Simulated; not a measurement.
Input and output of a relaxation of cell and atoms on corundum B2O3 (r2SCAN+rVV10). The starting cell comes from a relaxation with PBEsol.

input.yaml:
```yaml
crystal:
  lattice:
    - [2.1872510637, 1.2628099904, 6.5089037515]
    - [-2.1872510637, 1.2628099904, 6.5089037515]
    - [0.0, -2.5256199809, 6.5089037514]
  atoms:
    - { symbol: B, position: [0.9159883859, 0.9159883859, 0.9159883859] }
    - { symbol: B, position: [0.4159883859, 0.4159883859, 0.4159883859] }
    - { symbol: B, position: [0.0840116141, 0.0840116141, 0.0840116141] }
    - { symbol: B, position: [0.5840116141, 0.5840116141, 0.5840116141] }
    - { symbol: O, position: [0.3717394985, 0.1282605015, 0.75] }
    - { symbol: O, position: [0.1282605015, 0.75, 0.3717394985] }
    - { symbol: O, position: [0.6282605015, 0.8717394985, 0.25] }
    - { symbol: O, position: [0.25, 0.6282605015, 0.8717394985] }
    - { symbol: O, position: [0.8717394985, 0.25, 0.6282605015] }
    - { symbol: O, position: [0.75, 0.3717394985, 0.1282605015] }
kpoints:
  mp_grid: { grid: [6, 6, 6] }
hamiltonian:
  xc: r2scan
  dispersion: rvv10
scf:
  occupations: { method: fermi_dirac, width: 0.03 }
relax:
  f_tol: 0.01
  cell: {}
  max_steps: 120
output:
  write_density: true
  write_potential: true
  elf: true
  volumetric_format: npy
```

Run as `dft run input.yaml --threads 4 --pin off --max-ram 4608MiB --backend cpu --events-out ev --progress --plain --runs-dir out`.

Q: What wall time did it need on 4 threads of Intel(R) Xeon(R) Platinum 8259CL CPU @ 2.50GHz (Skylake/Cascade Lake), on a shared host, load about 0.5 per core, and how much host memory at the peak?

A: About 74 s, with a peak of 0.92 GiB.

Main lines of the log:
```
Pseudopotential: B, paw, valence charge 3, recommended cutoff 500 eV (meta_gga)
Pseudopotential: O, paw, valence charge 6, recommended cutoff 500 eV (meta_gga)
Functional definition: r2SCAN+rVV10
Crystal: 10 atoms, lattice volume = 107.869 Å³
Basis set: ecut = 500 eV, 2699 PW (Γ), FFT grids on a1−a2, a2, −a2+a3
Bands: 34, of which v1, the nominal top of the filled ones, is band 24 counted from 1 (23 counted from 0)
Symmetry: 12 space group operations
Space group: R-3c (ITA 167)
k-points: 32 of 216
rVV10 density: all electrons in the spheres
preconditioner: auto → Resta (q_TF=auto, 2.384 Å⁻¹)  ε∞=2.8  [insulator: Δε(μ)=5.737 eV  σ=0.030 eV  ℏωp=24.8 eV]
relax step 1: F+E_penalty+E_count = -4044.82476503 eV  max|allowed force component| = 1.080e-1 eV/Å  Δτ_max = 0.0000 Å  P = -2.509 GPa  Ω = 107.869 Å³
relax step 2: F+E_penalty+E_count = -4044.88754913 eV  max|allowed force component| = 4.291e-2 eV/Å  Δτ_max = 0.0043 Å  P = -1.088 GPa  Ω = 101.994 Å³
relax step 3: F+E_penalty+E_count = -4044.91492872 eV  max|allowed force component| = 3.390e-2 eV/Å  Δτ_max = 0.0123 Å  P = +0.207 GPa  Ω = 96.311 Å³
relax step 4: F+E_penalty+E_count = -4044.91497252 eV  max|allowed force component| = 3.007e-2 eV/Å  Δτ_max = 0.0037 Å  P = +0.043 GPa  Ω = 96.471 Å³
relax step 5: F+E_penalty+E_count = -4044.91506626 eV  max|allowed force component| = 1.403e-2 eV/Å  Δτ_max = 0.0015 Å  P = +0.023 GPa  Ω = 96.533 Å³
relax step 6: F+E_penalty+E_count = -4044.91516793 eV  max|allowed force component| = 1.049e-2 eV/Å  Δτ_max = 0.0013 Å  P = +0.107 GPa  Ω = 96.430 Å³
relax step 7: F+E_penalty+E_count = -4044.91506367 eV  max|allowed force component| = 2.219e-2 eV/Å  Δτ_max = 0.0006 Å  P = -0.287 GPa  Ω = 96.416 Å³  (rejected)
relax step 8: F+E_penalty+E_count = -4044.91520096 eV  max|allowed force component| = 2.018e-4 eV/Å  Δτ_max = 0.0004 Å  P = +0.001 GPa  Ω = 96.412 Å³
relax step 9: F+E_penalty+E_count = -4044.90799449 eV  max|allowed force component| = 1.238e-3 eV/Å  Δτ_max = 0.0000 Å  P = +0.043 GPa  Ω = 96.412 Å³  (SCF on a basis re-selected at this cell)
relax step 10: F+E_penalty+E_count = -4044.90794720 eV  max|allowed force component| = 2.898e-4 eV/Å  Δτ_max = 0.0002 Å  P = -0.002 GPa  Ω = 96.517 Å³
relax step 11: F+E_penalty+E_count = -4044.90800186 eV  max|allowed force component| = 2.812e-4 eV/Å  Δτ_max = 0.0000 Å  P = -0.002 GPa  Ω = 96.517 Å³  (SCF on a basis re-selected at this cell)
Free energy (F): -4044.908002 eV
Fermi energy:    4.464178 eV
--- Stress (GPa, compression-positive) ---
       -0.001946       0.000000       0.000000
        0.000000      -0.001946       0.000000
        0.000000       0.000000      -0.002156
  P = ⅓ Tr σ = -0.0020 GPa (-0.020 kbar)
--- Relaxed structure (9 steps of the walk, 8 accepted, 2 SCFs on fresh bases) ---
  F+E_penalty+E_count = -4044.90800186 eV   max|allowed force component| = 2.812e-4 eV/Å
  cell:  # Å, volume = 96.5166 Å³
    - [2.175060, 1.255772, 5.889373]
    - [-2.175060, 1.255772, 5.889373]
    - [0.000000, -2.511543, 5.889373]
  atoms:
    - { symbol: B, position: [0.915246, 0.915246, 0.915246] }
    - { symbol: B, position: [0.415246, 0.415246, 0.415246] }
    - { symbol: B, position: [0.084754, 0.084754, 0.084754] }
    - { symbol: B, position: [0.584754, 0.584754, 0.584754] }
    - { symbol: O, position: [0.373780, 0.126220, 0.750000] }
    - { symbol: O, position: [0.126220, 0.750000, 0.373780] }
    - { symbol: O, position: [0.626220, 0.873780, 0.250000] }
    - { symbol: O, position: [0.250000, 0.626220, 0.873780] }
    - { symbol: O, position: [0.873780, 0.250000, 0.626220] }
    - { symbol: O, position: [0.750000, 0.373780, 0.126220] }
```

Planar averages along the third cell vector, from rho_z.tsv and v_z.tsv (valence density with its augmentation; electrostatic potential energy of an electron, of which only differences have a meaning):
```csv
z (Å),ρ (e/Å³),v_es (eV)
0.00,0.374,1.53
0.36,0.414,1.77
0.53,0.450,1.70
0.89,0.525,1.49
1.07,0.557,1.66
1.42,0.592,2.02
1.60,0.595,2.05
1.96,0.579,1.89
2.13,0.557,1.66
2.49,0.488,1.52
2.67,0.450,1.70
3.02,0.386,1.63
3.20,0.374,1.53
3.56,0.414,1.77
3.73,0.450,1.70
4.09,0.525,1.49
4.27,0.557,1.66
4.62,0.592,2.02
4.80,0.595,2.05
5.16,0.579,1.89
5.34,0.557,1.66
5.69,0.488,1.52
5.87,0.450,1.70
6.22,0.386,1.63
```

In 9 steps the volume changed by -10.5 %; between the first SCF and the last, each on a basis chosen for its cell, the energy fell by 8.3 meV an atom. At the end: the symmetry is R-3c (No. 167, trigonal); a = 4.350 Å, c = 17.668 Å in the conventional setting, 9.65 Å³ an atom. B has 3 O at 1.37 Å; O has 2 B at 1.37 Å.

These are computed values for a spin-unpolarised cell that may be hypothetical; none is a measurement.
